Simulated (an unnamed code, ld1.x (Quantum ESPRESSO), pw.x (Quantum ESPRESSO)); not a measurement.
## chromium: does the PAW potential hold in the solid?

| Item | Value |
| --- | --- |
| Element | Cr |
| Generator | ld1.x (Quantum ESPRESSO) 7.5 |
| Type | PAW |
| Functional | PBEsol |
| Relativity | scalar-relativistic |
| Frozen core | [Ne] 3s2 |
| Valence charge | 12 |
| Reference configuration | 3p6 3d5 4s0.75 4p0.25 |
| Partial waves | 4s (bound): rcut 2.75, rcutus 2.90 bohr; 4s channel at 0.55 Ry: rcut 2.75, rcutus 2.90 bohr; 3p (bound): rcut 1.40, rcutus 1.90 bohr; 4p (bound): rcut 1.40, rcutus 1.90 bohr; 3d (bound): rcut 0.95, rcutus 1.25 bohr; 3d channel at 0.15 Ry: rcut 0.95, rcutus 1.25 bohr |
| Local potential | all-electron potential smoothed inside 2.05 bohr (lloc = -1) |
| Core correction | none |
| Augmentation charge | BG, radius 1.00 bohr |

Crystal test: fcc Cr in pw.x 7.5, no spin, 16³ k-points, Fermi–Dirac smearing 0.01 Ry, cutoffs 135/900 Ry. The lattice is a test structure that the element need not adopt, and mesh and smearing are coarse. Spin polarisation and strong correlation are left out, which matters for this element.

pw.x input:

```
&control
  calculation='scf', prefix='x', pseudo_dir='./', outdir='./tmp', tstress=.true., disk_io='low'
/
&system
  ibrav=0, nat=1, ntyp=1, ecutwfc=135, ecutrho=900, nbnd=14,
  occupations='smearing', smearing='fd', degauss=0.01
/
&electrons
  conv_thr=1e-09, mixing_beta=0.4, electron_maxstep=70
/
ATOMIC_SPECIES
Cr 1.0 Cr.UPF
CELL_PARAMETERS angstrom
  0.00000000 1.79256190 1.79256190
  1.79256190 0.00000000 1.79256190
  1.79256190 1.79256190 0.00000000
ATOMIC_POSITIONS crystal
Cr 0.0000 0.0000 0.0000
K_POINTS automatic
16 16 16 0 0 0
```

```bash
pw.x < Cr.scf.in > Cr.scf.out
```

Problem. How does the run end?

Solution. Failed: no self-consistency to 1e-9 Ry within 70 iterations. The largest radius (2.90 bohr) exceeds half the bond length (2.40 bohr), so the spheres overlap, which is one possible source of error among others. Atomic configuration tests: test run stopped at test 5 of 7 (negative rho). The log shows:

```
     negative rho (up, down):  6.735E+00 0.000E+00
     total energy              =    -206.25896992 Ry
     estimated scf accuracy    <      17.05742937 Ry
     iteration #  2     ecut=   135.00 Ry     beta= 0.40
     negative rho (up, down):  3.153E+01 0.000E+00
     total energy              =    -185.59566961 Ry
     estimated scf accuracy    <    3811.21784007 Ry
     iteration #  3     ecut=   135.00 Ry     beta= 0.40
     negative rho (up, down):  2.114E+01 0.000E+00
     total energy              =    -210.90879706 Ry
     estimated scf accuracy    <    6282.25178183 Ry
     iteration #  4     ecut=   135.00 Ry     beta= 0.40
     negative rho (up, down):  4.972E+01 0.000E+00
     total energy              =    -222.66332680 Ry
     estimated scf accuracy    <    3463.51756772 Ry
     [... 62 iterations left out ...]
     iteration # 67     ecut=   135.00 Ry     beta= 0.40
     negative rho (up, down):  4.625E+01 0.000E+00
     total energy              =   -1682.17718690 Ry
     estimated scf accuracy    <       4.30200458 Ry
     iteration # 68     ecut=   135.00 Ry     beta= 0.40
     negative rho (up, down):  4.625E+01 0.000E+00
     total energy              =   -1682.48036429 Ry
     estimated scf accuracy    <       0.01330552 Ry
     iteration # 69     ecut=   135.00 Ry     beta= 0.40
     c_bands:  2 eigenvalues not converged
     c_bands:  4 eigenvalues not converged
     c_bands:  2 eigenvalues not converged
     c_bands:  2 eigenvalues not converged
     [... 19 repeated lines left out ...]
     negative rho (up, down):  4.626E+01 0.000E+00
     total energy              =   -1682.47486185 Ry
     estimated scf accuracy    <       0.00060307 Ry
     iteration # 70     ecut=   135.00 Ry     beta= 0.40
     [... 12 repeated lines left out ...]
     negative rho (up, down):  4.624E+01 0.000E+00
     total energy              =   -1682.47548246 Ry
     estimated scf accuracy    <       0.00235201 Ry
     convergence NOT achieved after  70 iterations: stopping
```
